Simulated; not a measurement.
## LuIn2BrO2: start and end of a relaxation

The cell of LuIn2BrO2 is invented: species swapped into a database cell of Sr2CuSeO2 (P4/mmm, No. 123), with In on the Sr sites, Lu on the Cu sites and Br on the Se sites. Its size is a rough estimate.

start.xyz

```xyz
6
Lattice="4.0277 0.0000 0.0000 0.0000 4.0277 0.0000 0.0000 0.0000 7.1217" Properties=species:S:1:pos:R:3 pbc="T T T"
Lu    2.0139    2.0139    0.0000
In    0.0000    0.0000    1.7272
In    0.0000    0.0000    5.3945
Br    2.0139    2.0139    3.5608
O     0.0000    2.0139    0.0000
O     2.0139    0.0000    0.0000
```

Computed with DFT PBE, scalar-relativistic, plane waves, PAW. Cutoff 420 eV, Gaussian smearing, Γ-centred meshes. Cell and atoms relax first on a coarse mesh, the cell is then made exact in the group found at 0.06 to 0.08 Å, and last on a converged mesh; the steps can't lower the symmetry of their start. No spin polarisation.

end.xyz

```xyz
6
Lattice="4.4428 0.0000 0.0000 0.0000 4.4428 0.0000 0.0000 0.0000 6.4152" Properties=species:S:1:pos:R:3 pbc="T T T"
Lu    2.2214    2.2214    0.0000
In    0.0000    0.0000    1.6218
In    0.0000    0.0000    4.7934
Br    2.2214    2.2214    3.2076
O     0.0000    2.2214    0.0000
O     2.2214    0.0000    0.0000
```

The symmetry stays P4/mmm (No. 123). The volume per atom grows by 9.6 %, from 19.3 to 21.1 Å³. The shortest distance goes from 2.01 Å (Lu–O) to 2.22 Å (Lu–O). The ratio c/a of the conventional cell changes by a factor of 0.82.

* Volume per atom: 21.10 Å³
* Density: 6.77 g/cm³
* Energy over the elements: −1.567 eV/atom
* Gap on the 8×8×6 mesh of the 6-atom cell: 0.08 eV

Formation energies are uncorrected and refer to the elements' standard structures at the same level (O₂ as a molecule). The references include crystalline Br.

The last run used Gaussian smearing of 0.01 eV. The reference form of Br is held partly by dispersion forces, which this level lacks. Small gaps are read on the mesh alone, and bands can cross between its points. A structure relaxed within its symmetry needn't be a true minimum. Another cell of the same search, in P4mm, lies 135 meV/atom lower, so this cell isn't the stable form at this level.

Run times: 3 of the runs behind this (PBE cell relaxation; inputs of 6 atoms) needed 40 s to 9.6 min of wall time each, on one thread of Intel Xeon at 2.7 GHz. Launch command: `dft run input.yaml --threads 1 --pin off --max-ram 2560MiB --backend cpu --events-out ev --progress --plain --runs-dir out`. The hosts were shared, so the times are rough. The program was a development build.
